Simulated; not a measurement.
Bulk crystal (HfB$_{2}$) after relaxation:

```
CELL_PARAMETERS angstrom
3.14517 0.00000 0.00000
-1.57258 2.72380 0.00000
0.00000 0.00000 3.48703
ATOMIC_POSITIONS crystal
Hf 0.00000 0.00000 0.00000
B 0.33333 0.66667 0.50000
B 0.66667 0.33333 0.50000
```

Miller indices refer to the conventional cell of P6/mmm (No. 191), a = 3.145 Å, b = 3.145 Å, c = 3.487 Å, α = 90.00°, β = 90.00°, γ = 120.00°.

Consider the (100) slab of 12 planes, 10.0 Å thick with 15 Å of vacuum as cut; outer planes B (top) and Hf (bottom), all atoms relaxed.

Level of theory: DFT PBE, scalar-relativistic, plane waves, PAW. Plane waves to 420 eV, a k mesh through Γ of 11×10×1 on the computed 12-atom cell and Gaussian smearing (0.10 eV); no spin polarisation. The cell repeats along c with a dipole correction in the vacuum.

Read from the bulk's Fermi level, the relaxed top face's work function is 4.55 eV: the slab is thin for this quantity.

**Question.** Give the surface energy (mean of both faces).

**Answer.** 4.05 J/m².

**Question.** Give the work function.

**Answer.** 4.79 eV (top), 3.94 eV (bottom).

**Question.** Estimate the dipole of the slab along +c, per cell.

**Answer.** -0.0514 e·Å.

**Question.** The top two planes lie 0.908 Å apart in the bulk. How does relaxation change this?

**Answer.** The spacing becomes 0.546 Å (-39.9 %).

Spin-orbit coupling is left out, which matters for the bands of heavy elements.

γ = (E_slab − N·E_bulk)/2A = 5.538 eV / (2 × 10.97 Å²) = 252.5 meV/Å² = 4.05 J/m², with N = 12 atoms. The top two spacings change in opposite senses (-39.9 and +9.4 %). The faces differ by 0.85 eV because the slab carries a dipole: a dipole layer of p per area A shifts the vacuum level by e·p/(ε0·A) = 180.95 V·Å × 0.0514 e·Å / 10.97 Å² = 0.85 eV.

Wall times, where recorded: PBE cell relaxation (3 atoms), 15 s; PBE single point (2 runs, 3 to 12 atoms), 4.6 to 37 s each; PBE relaxation (12 atoms), 5.3 min. They ran on 2 threads of Arm Neoverse V2. Launch command: `dft run input.yaml --threads 2 --pin off --max-ram 4096MiB --backend cpu --events-out ev --progress --plain --runs-dir out`. This isn't a like-for-like benchmark. The hosts were shared, and the program was a development build.
